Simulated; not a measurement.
**Sb chain started as a dimerised line: period, moment and channels by functional**

Wanted: the relaxed geometry and the open channels of the Sb chain started as a dimerised line, by several methods.

Method: DFT PBE, plane waves, PAW; relaxation of a chain's period, in the first sound run; inputs show where later runs differ.

## Step 1: Starting point

The cell holds 2 atoms: 2 Sb. Its edges and angles: a = 7.500 Å, b = 7.500 Å, c = 5.282 Å, α = 90.0°, β = 90.0°, γ = 90.0°. Vacuum lies along a and b. The structure's axis is c.

## Step 2: Relaxing the period, level PBE, cutoff 420 eV

Band widths follow the bond lengths, so the chain is relaxed first. The atoms and the third cell vector are free; the box across stays fixed as vacuum. Moments are seeded so that a magnetic state can form if it lies lower. A Fermi-Dirac smearing is set since the result may be a metal. The pressure printed is a third of the stress's trace over the whole box, vacuum included; only the stress along the axis is relaxed.

input.yaml reads:

```yaml
crystal:
  lattice:
    - [7.5, 0.0, 0.0]
    - [0.0, 7.5, 0.0]
    - [0.0, 0.0, 5.282]
  atoms:
    - { symbol: Sb, position: [0.5, 0.5, 0.0], spin: 0.3 }
    - { symbol: Sb, position: [0.5, 0.5, 0.45], spin: 0.3 }
magnetization:
  spin_polarized: true
kpoints:
  mp_grid: { grid: [1, 1, 16] }
scf:
  occupations: { method: fermi_dirac, width: 0.05 }
hamiltonian:
  xc: pbe
relax:
  cell: { fix: [a, b, alpha, beta, gamma] }
  max_steps: 60
```

On the command line:

```sh
$ dft run input.yaml --threads 4 --pin off --max-ram 8192MiB --backend cpu --events-out ev --progress --plain --runs-dir out
```

Numbers of over 12 decimals in the logs are rounded to 6 here.

Log:

```text
Engine: dft, aarch64-unknown-linux-gnu
Pseudopotentials: kind: paw
Pseudopotential: Sb, paw, valence charge 15, recommended cutoff 420 eV (normal), Sb.paw
Functional definition: PBE
  parameter kappa = 0.804
  parameter beta = 0.066725
  exchange = pbe_x(kappa = kappa, mu = beta*pi^2/3)
  correlation = pbe_c(beta = beta)
Crystal: 2 atoms, lattice volume = 297.113 Å³
Basis set: ecut = 420 eV, 5833 PW (Γ), exchange–correlation on 108×108×72 points (8 copies of the dense FFT grid, shifted against one another)
Bands: 20, of which v1, the nominal top of the filled ones, is band 15 counted from 1 (14 counted from 0)
Symmetry: 16 space group operations
Space group: P4/mmm (ITA 123), of the structure as read, at distance tolerance 6.7e-5 Å
Magnetic group: BNS 123.339 (UNI 999), of the structure as read, at distance tolerance 6.7e-5 Å
k-points: 9 of 16
Non-local potential: Sb, projectors of the file, l = 0: 2, l = 1: 2, l = 2: 2, l = 3: 2
PAW form: soft (Blöchl's): semilocal exchange-correlation on the pseudo side does not see the compensation charge
PAW one-centre angular grid: Sb, 590 points (default); XC on 64 Gauss nodes
Initial density: superposition of atomic densities (neutral atoms: chi_scale 0, normalization atom)
Starting moments: Σ|m| = 0.6 μB on 2 of 2 sites
Initial wavefunctions: pseudopotential atomic-orbital guess
Functional: x = pbe(κ = 0.804, μ = 0.219515), c = pbe(β = 0.066725)
iter 1 solved again at ethr=1.59e-3 eV; its pass at ethr=3.10e-3 eV (dr2=4.77e-1 eV) is discarded
SCF iter   1: F=—  HF=-12966.265232 eV  |F-HF|=—  |Δ(HF+E_count)|=         —  Δρ=8.43e-3 (↑8.13e-3 ↓8.43e-3)  dr2=4.97e-1  dr2_m=1.31e-1  M=0.177 μB ∫|m|=0.177 μB  β_m=0.30  ethr=1.59e-3  ⟨swp⟩=1.0  Hψ=2617  notcnv=0
preconditioner: auto → LDOS  [metal: Δε(μ)=0.048 eV  Ē_g=6.482 eV  σ=0.050 eV  W_gap=0.23  n_scr=30 (ndim 8)  ℏωp=6.1 eV  f_vac=0.631  D(μ)=3.67/eV (n_scr^D=18)]
spin=Collinear: LDOS preconditioning applied to the charge; magnetization (m = ρ↑ − ρ↓) channel mixes plain (no charge-response kernel on spin).
SCF iter   2: F=—  HF=-12966.162984 eV  |F-HF|=—  |Δ(HF+E_count)|=   1.02e-1  Δρ=5.67e-3 (↑5.41e-3 ↓5.67e-3)  dr2=1.51e-1  dr2_m=6.60e-2  M=0.156 μB ∫|m|=0.157 μB  β_m=0.30  ethr=1.59e-3  ⟨swp⟩=2.7  Hψ=475  notcnv=0
SCF iter   3: F=—  HF=-12966.132806 eV  |F-HF|=—  |Δ(HF+E_count)|=   3.02e-2  Δρ=3.86e-3 (↑3.56e-3 ↓3.86e-3)  dr2=2.34e-2  dr2_m=3.44e-2  M=0.102 μB ∫|m|=0.103 μB  β_m=0.30  ethr=5.02e-4  ⟨swp⟩=3.0  Hψ=619  notcnv=0
SCF iter   4: F=—  HF=-12966.134166 eV  |F-HF|=—  |Δ(HF+E_count)|=   1.36e-3  Δρ=2.72e-3 (↑2.43e-3 ↓2.72e-3)  dr2=4.10e-3  dr2_m=1.75e-2  M=0.082 μB ∫|m|=0.084 μB  β_m=0.30  ethr=7.81e-5  ⟨swp⟩=2.3  Hψ=726  notcnv=0
SCF iter   5: F=—  HF=-12966.135578 eV  |F-HF|=—  |Δ(HF+E_count)|=   1.41e-3  Δρ=1.88e-3 (↑1.77e-3 ↓1.88e-3)  dr2=1.39e-3  dr2_m=8.85e-3  M=0.069 μB ∫|m|=0.071 μB  β_m=0.30  ethr=1.37e-5  ⟨swp⟩=3.1  Hψ=661  notcnv=0
SCF iter   6: F=—  HF=-12966.136593 eV  |F-HF|=—  |Δ(HF+E_count)|=   1.01e-3  Δρ=1.32e-3 (↑1.32e-3 ↓1.25e-3)  dr2=1.07e-4  dr2_m=4.47e-3  M=0.061 μB ∫|m|=0.063 μB  β_m=0.30  ethr=4.65e-6  ⟨swp⟩=2.1  Hψ=526  notcnv=0
SCF iter   7: F=—  HF=-12966.137170 eV  |F-HF|=—  |Δ(HF+E_count)|=   5.77e-4  Δρ=9.14e-4 (↑9.14e-4 ↓9.11e-4)  dr2=3.85e-5  dr2_m=2.26e-3  M=0.054 μB ∫|m|=0.056 μB  β_m=0.30  ethr=3.57e-7  ⟨swp⟩=3.0  Hψ=729  notcnv=0
Mixer restart at iter 7: flushing history
spin-set hold released at iteration 7 (site moments contracting): the magnetisation degrees of freedom join the quasi-Newton model from the next iteration; the mixer history was flushed
SCF iter   8: F=—  HF=-12966.137374 eV  |F-HF|=—  |Δ(HF+E_count)|=   2.04e-4  Δρ=6.52e-4 (↑6.52e-4 ↓6.52e-4)  dr2=1.46e-5  dr2_m=1.16e-3  M=0.047 μB ∫|m|=0.049 μB  β_m=0.65  ethr=1.28e-7  ⟨swp⟩=1.6  Hψ=383  notcnv=0
SCF iter   9: F=—  HF=-12966.137773 eV  |F-HF|=—  |Δ(HF+E_count)|=   4.00e-4  Δρ=6.16e-5 (↑6.01e-5 ↓6.16e-5)  dr2=3.12e-6  dr2_m=9.57e-6  M=0.025 μB ∫|m|=0.027 μB  β_m=0.76  ethr=4.85e-8  ⟨swp⟩=3.3  Hψ=683  notcnv=0
SCF iter  10: F=—  HF=-12966.137848 eV  |F-HF|=—  |Δ(HF+E_count)|=   7.47e-5  Δρ=4.58e-5 (↑3.96e-5 ↓4.58e-5)  dr2=2.15e-6  dr2_m=4.72e-6  M=0.018 μB ∫|m|=0.020 μB  β_m=0.88  ethr=1.04e-8  ⟨swp⟩=2.6  Hψ=668  notcnv=0
SCF iter  11: F=—  HF=-12966.137880 eV  |F-HF|=—  |Δ(HF+E_count)|=   3.18e-5  Δρ=2.46e-5 (↑2.46e-5 ↓2.15e-5)  dr2=1.65e-6  dr2_m=1.24e-6  M=0.010 μB ∫|m|=0.010 μB  β_m=0.93  ethr=7.15e-9  ⟨swp⟩=3.0  Hψ=704  notcnv=0
SCF iter  12: F=—  HF=-12966.137892 eV  |F-HF|=—  |Δ(HF+E_count)|=   1.16e-5  Δρ=3.45e-6 (↑3.45e-6 ↓2.70e-6)  dr2=1.77e-8  dr2_m=2.39e-8  M=0.001 μB ∫|m|=0.001 μB  β_m=0.97  ethr=3.33e-10  ⟨swp⟩=3.6  Hψ=1526  notcnv=0
SCF iter  13: F=—  HF=-12966.137892 eV  |F-HF|=—  |Δ(HF+E_count)|=   2.61e-7  Δρ=6.47e-7 (↑6.47e-7 ↓5.60e-7)  dr2=3.06e-9  dr2_m=1.51e-10  M=0.000 μB ∫|m|=0.000 μB  β_m=0.91  ethr=5.89e-11  ⟨swp⟩=5.0  Hψ=1148  notcnv=0
SCF iter  14: F=-12966.137892 eV  HF=-12966.137892 eV  |F-HF|=3.44e-10  |Δ(HF+E_count)|=   1.33e-9  Δρ=1.95e-7 (↑1.74e-7 ↓1.95e-7)  dr2=6.08e-10  dr2_m=7.94e-12  M=-0.000 μB ∫|m|=0.000 μB  ethr=1.02e-11  ⟨swp⟩=3.7  Hψ=1010  notcnv=0
WARN: the starting moments were not kept: the SCF closed with an absolute magnetisation of 1.9e-5 μB, where they sum to 0.6 μB in size (2 sites). That is at most 0.1 of that sum. Measured as dr2_m measures the in/out step, that magnetisation stands 1.5e-11 eV from none, at or under the dr2_threshold of 1.0e-7 eV: it is no larger than a step whose dr2_m would equal this threshold. The system may hold no moment; this S [...]
SCF 1 converged in 14 iterations: F = -12966.137892 eV  dr2 = 6.08e-10
  greatest PAW one-centre occupation: 0.996 electrons in one spin orbital (limit 2), on the Sb atom at site 1 (counted from 0), in its partial waves of l = 2
relax step   1: F+E_penalty+E_count = -12966.13789193 eV  Δ(F+E_penalty+E_count) = +0.000e0 eV  max|allowed force component| = 4.054e0 eV/Å  Δτ_max = 0.0000 Å  P = +1.922 GPa  Ω = 297.113 Å³  fix = [a, b, alpha, beta, gamma]  reactions: a +0.205, b +0.205 GPa  (14 SCF iters, dr2 threshold 1.00e-7 eV, accepted)
Crystal: 2 atoms, lattice volume = 305.248 Å³
Basis set: ecut = 420 eV, 5987 PW (Γ), exchange–correlation on 108×108×72 points (8 copies of the dense FFT grid, shifted against one another)
Initial density: handed on by an earlier stage of this run
Starting moments: Σ|m| = 0.6 μB on 2 of 2 sites; this step starts from the density that it was given
Initial wavefunctions: those handed on with the density
[...]
the starting moments were not kept: the SCF closed with an absolute magnetisation of 1.0e-5 μB, where they sum to 0.6 μB in size (2 sites). That is at most 0.1 of that sum. Measured as dr2_m measures the in/out step, that magnetisation stands 5.2e-12 eV from none, at or under the dr2_threshold of 2.0e-7 eV: it is no larger than a step whose dr2_m would equal this threshold.
SCF 3 converged in 7 iterations: F = -12966.634034 eV  dr2 = 4.21e-11
relax step   3: F+E_penalty+E_count = -12966.63403429 eV  Δ(F+E_penalty+E_count) = -7.862e-3 eV  max|allowed force component| = 1.698e-1 eV/Å  Δτ_max = 0.0148 Å  P = +0.083 GPa  Ω = 305.528 Å³  energy of the carried Pulay correction = -3.805e-4 eV  fix = [a, b, alpha, beta, gamma]  reactions: a +0.218, b +0.218 GPa  (7 SCF iters, dr2 threshold 2.00e-7 eV, accepted)
[...]
relax step   4: F+E_penalty+E_count = -12966.63626362 eV  Δ(F+E_penalty+E_count) = -2.229e-3 eV  max|allowed force component| = 7.198e-4 eV/Å  Δτ_max = 0.0144 Å  P = +0.240 GPa  Ω = 303.472 Å³  energy of the carried Pulay correction = -2.885e-4 eV  fix = [a, b, alpha, beta, gamma]  reactions: a +0.218, b +0.218 GPa  (7 SCF iters, dr2 threshold 2.00e-7 eV, accepted)
[...]
relax step   5: F+E_penalty+E_count = -12966.63719769 eV  Δ(F+E_penalty+E_count) = -9.341e-4 eV  max|allowed force component| = 1.607e-2 eV/Å  Δτ_max = 0.0012 Å  P = +0.149 GPa  Ω = 304.562 Å³  energy of the carried Pulay correction = -3.373e-4 eV  fix = [a, b, alpha, beta, gamma]  reactions: a +0.218, b +0.218 GPa  (6 SCF iters, dr2 threshold 2.00e-7 eV, accepted)
[...]
relax step   6: F+E_penalty+E_count = -12966.63721856 eV  Δ(F+E_penalty+E_count) = -2.088e-5 eV  max|allowed force component| = 2.476e-4 eV/Å  Δτ_max = 0.0013 Å  P = +0.145 GPa  Ω = 304.608 Å³  energy of the carried Pulay correction = -3.394e-4 eV  fix = [a, b, alpha, beta, gamma]  reactions: a +0.218, b +0.218 GPa  (5 SCF iters, dr2 threshold 1.61e-8 eV, accepted)
Basis set: ecut = 420 eV, 5979 PW (Γ), exchange–correlation on 108×108×80 points (8 copies of the dense FFT grid, shifted against one another)
Initial wavefunctions: pseudopotential atomic-orbital guess (no wavefunctions were taken with the density)
iter 1 solved again at ethr=8.73e-7 eV; its pass at ethr=3.10e-3 eV (dr2=2.62e-4 eV) is discarded
SCF iter   1: F=—  HF=-12966.637586 eV  |F-HF|=—  |Δ(HF+E_count)|=         —  Δρ=7.31e-6 (↑7.31e-6 ↓7.31e-6)  dr2=1.09e-7  dr2_m=2.34e-11  M=-0.000 μB ∫|m|=0.000 μB  β_m=0.30  ethr=8.73e-7  ⟨swp⟩=3.0  Hψ=2858  notcnv=0
eigensolver tolerance schedule: the retry pair's looser diagonalisation over-reported the residual by 2409.95 of it (diagonalisation noise at 2.11 of the residual, at the tolerance the schedule requests for it); recorded, not acted on — ethr = c·dr2/N_el stays at c = 1.0e-1
preconditioner: auto → Resta (q_TF=auto, 1.854 Å⁻¹)  ε∞=1.8  [insulator: Δε(μ)=0.339 eV  Ē_g=7.564 eV  σ=0.050 eV  W_gap=0.74  n_scr=30 (ndim 8)  ℏωp=6.7 eV  f_vac=0.643  D(μ)=1.94/eV (n_scr^D=4)  ε∞_Penn≈1.8  vacuum switching on, ρ_ref=4.1e-3 e/Å³]
spin=Collinear: Resta preconditioning applied to the charge; magnetization (m = ρ↑ − ρ↓) channel mixes plain (no charge-response kernel on spin).
SCF iter   2: F=—  HF=-12966.637527 eV  |F-HF|=—  |Δ(HF+E_count)|=   5.97e-5  Δρ=4.89e-6 (↑4.89e-6 ↓4.88e-6)  dr2=4.60e-8  dr2_m=1.22e-11  M=-0.000 μB ∫|m|=0.000 μB  β_m=0.56  ethr=3.62e-10  ⟨swp⟩=3.1  Hψ=834  notcnv=0
SCF iter   3: F=—  HF=-12966.637527 eV  |F-HF|=—  |Δ(HF+E_count)|=   1.76e-7  Δρ=9.80e-7 (↑9.80e-7 ↓9.80e-7)  dr2=2.26e-9  dr2_m=7.24e-13  M=-0.000 μB ∫|m|=0.000 μB  β_m=0.56  ethr=1.53e-10  ⟨swp⟩=2.2  Hψ=632  notcnv=0
SCF iter   4: F=—  HF=-12966.637527 eV  |F-HF|=—  |Δ(HF+E_count)|=   2.49e-9  Δρ=2.35e-7 (↑2.35e-7 ↓2.34e-7)  dr2=4.04e-10  dr2_m=1.43e-13  M=-0.000 μB ∫|m|=0.000 μB  β_m=0.78  ethr=7.53e-12  ⟨swp⟩=2.0  Hψ=452  notcnv=0
SCF iter   5: F=-12966.637526 eV  HF=-12966.637526 eV  |F-HF|=5.46e-12  |Δ(HF+E_count)|=   4.10e-7  Δρ=4.46e-8 (↑4.46e-8 ↓4.39e-8)  dr2=1.39e-11  dr2_m=1.40e-14  M=-0.000 μB ∫|m|=0.000 μB  ethr=1.00e-12  ⟨swp⟩=5.3  Hψ=1823  notcnv=0
the starting moments were not kept: the SCF closed with an absolute magnetisation of 3.0e-7 μB, where they sum to 0.6 μB in size (2 sites). That is at most 0.1 of that sum. Measured as dr2_m measures the in/out step, that magnetisation stands 3.7e-15 eV from none, at or under the dr2_threshold of 2.0e-11 eV: it is no larger than a step whose dr2_m would equal this threshold.
SCF 7 converged in 5 iterations: F = -12966.637526 eV  dr2 = 1.39e-11
relax step   7: F+E_penalty+E_count = -12966.63752649 eV  Δ(F+E_penalty+E_count) = -3.079e-4 eV  max|allowed force component| = 2.443e-4 eV/Å  Δτ_max = 0.0000 Å  P = +0.144 GPa  Ω = 304.608 Å³  fix = [a, b, alpha, beta, gamma]  reactions: a +0.217, b +0.217 GPa  stress off target by 1.87e-3 GPa on what of the cell is left free  SCF on the basis re-selected at this cell (its energy is not comparable with the rows above)  (5 SCF iters)
basis re-selected at this cell: Δ(F+E_penalty+E_count) = -3.079e-4 eV, ΔP = -0.001 GPa vs the last step (what re-selecting the basis moved, of the pressure what is left beyond the Pulay correction that the steps carried, after the strain that the cell walked since its last selection, with what the two solves' SCF thresholds leave and, on support functions, any second-order correction that the steps lacked; it is no measure of the basis error at this ecutwfc). The dense FFT grid was sized anew with the basis: this SCF ran on 54×54×40 points, the steps before it on 54×54×36, so part of this shift can come from that change (see relax.cell in the input reference). [rest of the remark cut]
SCF converged after 5 iterations
Magnetization: -0.0000 μB (15.0000 up, 15.0000 down)
Absolute magnetization: 0.0000 μB (∫|ρ↑−ρ↓|, with the PAW one-centre terms)
Spin contamination: 0.0000 ħ² per cell (⟨S²⟩ above its minimum at these occupations)
Per-site moments (μB) at R_I (Å): [(-1.85273090005484e-8, 1.116879), (-1.852730900055057e-8, 1.116879)]
Free energy (F): -12966.637526 eV
Harris-Foulkes:  -12966.637526 eV  (|F-HF|=5.46e-12)
Internal energy: -12966.622603 eV  (E = F + TS)
E sigma→0 (E₀):  -12966.630065 eV
Entropy (-TS):   -0.014923 eV (-7.462 meV/atom)
Fermi energy:    -1.974845 eV
--- Per-component energies (eV) ---
  E_band       = -677.316023
  E_kinetic    = 411.340820
  E_local      = -6768.165134  (includes V_loc(G=0)·N_el)
  E_nonlocal   = 723.902954
  E_hartree    = 3065.868993
  E_xc         = -273.970761
  E_vxc        = -188.332904  (∫ρ·V_xc dr)
  E_paw        = -9150.058578  (= ΣΔE_a)
  E_vpaw       = -987.799600  (= ΣTr[D̂ρ^β])
  E_aug_tail   = -0.000003  (compensation charges beyond the density's cutoff)
  E_ewald      = -975.540895
  E_smearing   = -0.014923  (= −TS)
  E_closure    = 0.000000  (closes the sum)
  Σ components = -12966.637526   (vs F -12966.637526, Δ=0.00e0)
--- Forces (eV/Å), atoms counted from 1 ---
  atom   1  Sb     0.00000000     0.00000000     0.00024432
  atom   2  Sb     0.00000000     0.00000000    -0.00024432
  max |Σ_I F_I| component: 0.00e0 eV/Å
--- Stress (GPa, compression-positive) ---
        0.216912       0.000000       0.000000
        0.000000       0.216912       0.000000
        0.000000       0.000000      -0.001871
  P = ⅓ Tr σ = 0.1440 GPa (1.440 kbar)
--- Relaxed structure (6 steps of the walk, 6 accepted, 1 SCFs on fresh bases) ---
  F+E_penalty+E_count = -12966.63752649 eV   max|allowed force component| = 2.443e-4 eV/Å   (the final SCF, on the basis selected at the relaxed cell)
  cell:  # Å, volume = 304.6079 Å³
    - [7.5, 0.0, 0.0]
    - [0.0, 7.5, 0.0]
    - [0.0, 0.0, 5.415251]
  atoms:
    - { symbol: Sb, position: [0.5, 0.5, -0.025004] }
    - { symbol: Sb, position: [0.5, 0.5, 0.475004] }
```

It took 12 s on 4 threads of Arm Neoverse V2, shared host; peak memory 0.58 GiB.

Relaxation path:

```tsv
step	energy less that of the first step (eV)	largest force component (eV/Å)	pressure (GPa)	volume (Å³)
1	0.0000	4.0542	1.92	297.11
2	-0.4883	0.3644	0.14	305.25
3	-0.4961	0.1698	0.08	305.53
4	-0.4984	0.0007	0.24	303.47
5	-0.4993	0.0161	0.15	304.56
6	-0.4993	0.0002	0.15	304.61
7*	-0.4996	0.0002	0.14	304.61
```

Relaxation steps marked * repeat the geometry before them on a plane-wave basis chosen anew for their cell, so energy and pressure can jump there.

The run keeps the 16 symmetry operations that it works with, so distortions that break them were not tested.

```tsv
cell as run	before	after	change
c (Å)	5.282	5.415	+2.5 %
```

The atoms that moved most (Å, along periodic axes as changes of fractional coordinates times the final cell, across vacuum about the mean position):

```tsv
atom	dx	dy	dz	length
Sb1	0.000	0.000	-0.135	0.135
Sb2	0.000	0.000	0.135	0.135
```

Final coordinates:

```xyz
2
Lattice="7.5000 0.0000 0.0000 0.0000 7.5000 0.0000 0.0000 0.0000 5.4153" Properties=species:S:1:pos:R:3
Sb    3.7500    3.7500   -0.1354
Sb    3.7500    3.7500    2.5723
```

Numbers from this step:

```
energy at zero smearing    : -12966.6301 eV
cell length along the wire : 5.415 Å
```

The cell's length comes to 5.415 Å with no moment. The two atoms stand evenly on a line, so the true period is half of it.

(Continued in part 2 of 4.)

[Logs are printed without paths, hosts, clocks, repeated set-up lines and the standing remarks that a program may print on its own settings, such as how far it seeks lower states.]

[Hosts, paths, dates, database ids (printed as entryN), source tags and the programs' standing remarks are cut or masked in the printed files.]
